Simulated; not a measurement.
**Structure search for Ag3BiAs**

The calculation used DFT PBE, scalar-relativistic, plane waves, PAW. All cells share a 420 eV cutoff and Γ-centred k meshes spaced at most about 0.3 Å⁻¹ (about 0.25 or finer for metals, 2π included). No spin polarisation.

The zero of energy is the elements' standard structures at the same level; no fitted shifts are applied.

These are static total energies at zero pressure. Only the structures computed here compete, so a lower one can exist. The k mesh leaves some 4 meV/atom of noise in the energy of each metallic cell. These runs have no spin–orbit coupling, which can matter for Bi. The reference form of As is held partly by dispersion forces, which this level lacks.

Invented guesses were relaxed alike, and ends that match in structure were merged. ΔE counts from the first row. Coordination counts Ag or Bi atoms around As (for each partner element, those within 1.25 times its shortest distance or 1.15 times the sum of covalent radii, where it is the nearest in units of that sum or under 1.3; a plus sign parts groups by distance over the sum of covalent radii).

```csv
#,reached from,type and space group,atoms,Å³/atom,coordination,ΔE (meV/atom),gap on mesh (eV)
1,"CaAl3Au type (Fmm2), changed on relaxing",I4mm (No. 107),5,23.3,As 5,0,0.00
2,"Ag3SI type (P1), changed on relaxing",C2 (No. 5),5,22.9,As 7,19,0.00
3,Cr3GeN type (P-42_1m),P-42_1m (No. 113),10,22.7,As 6,49,0.00
4,random cell,Fmm2 (No. 42),5,23.6,As 5+3,51,0.00
5,GaFe3As type (P-6m2),P-6m2 (No. 187),5,22.3,As 3+6,55,0.00
6,AlSiTe3 type (P-31m),P-31m (No. 162),10,21.8,As 3,56,0.00
```

The lowest: Space group I4mm (No. 107), tetragonal, a = 4.453 Å, c = 11.774 Å. Around Ag on a site of symmetry 2mm lie 2 As at 2.62 Å, 2 Ag at 2.92 Å, 2 Bi at 3.06 Å and 4 Ag at 3.15 Å; around Ag on a site of symmetry 4mm lie 1 As at 2.62 Å, 4 Ag at 2.92 Å and 4 Bi at 3.16 Å; around Bi lie 8 Ag at 3.06–3.16 Å and 1 As at 3.47 Å; As is surrounded by 5 Ag at 2.62 Å and 1 Bi at 3.47 Å. Its energy over the elements is +0.11 eV/atom. A positive value: parting into the elements would lower its energy. An observed structure of this formula, if there is one, may be missing.

```yaml
crystal:
  lattice:
    - [-2.22647, 2.22647, 5.88684]
    - [2.22647, -2.22647, 5.88684]
    - [2.22647, 2.22647, -5.88684]
  atoms:
    - { symbol: Ag, position: [0.74438, 0.24438, 0.50000] }
    - { symbol: Ag, position: [0.24438, 0.74438, 0.50000] }
    - { symbol: Ag, position: [0.58389, 0.58389, 0.00000] }
    - { symbol: Bi, position: [0.06623, 0.06623, 0.00000] }
    - { symbol: As, position: [0.36111, 0.36111, 0.00000] }
```

The second: Space group C2 (No. 5), monoclinic, a = 5.314 Å, b = 7.204 Å, c = 6.288 Å, β = 108.0°. Ag on a site of symmetry 2 has 3 As at 2.75–2.90 Å, 4 Ag at 2.80–2.89 Å and 2 Bi at 3.16 Å; Ag on a site of symmetry 1 has 1 As at 2.69 Å, 3 Ag at 2.80–2.89 Å, 1 As at 2.93 Å, 2 Bi at 2.96–3.00 Å, 1 Bi at 3.34 Å and 1 Ag at 3.53 Å; Bi is surrounded by 8 Ag at 2.96–3.34 Å and 2 As at 3.58 Å; around As lie 7 Ag at 2.69–2.93 Å and 2 Bi at 3.58 Å. Counting Ag or Bi atoms around As, the first has As 5 and the second has As 7. Cells relaxed within their symmetry can be saddle points.

```
Ag Bi As
1.0
     2.65716   -3.60183    0.00000
     2.65716    3.60183    0.00000
    -1.94526    0.00000    5.97940
Ag Bi As
3 1 1
Direct
  0.06927 0.93073 0.50000
  0.33786 0.56593 0.76566
  0.43407 0.66214 0.23434
  0.02485 0.97515 0.00000
  0.66721 0.33279 0.50000
```

Some types were kept out of the candidates beforehand, so the set may lack a known form.
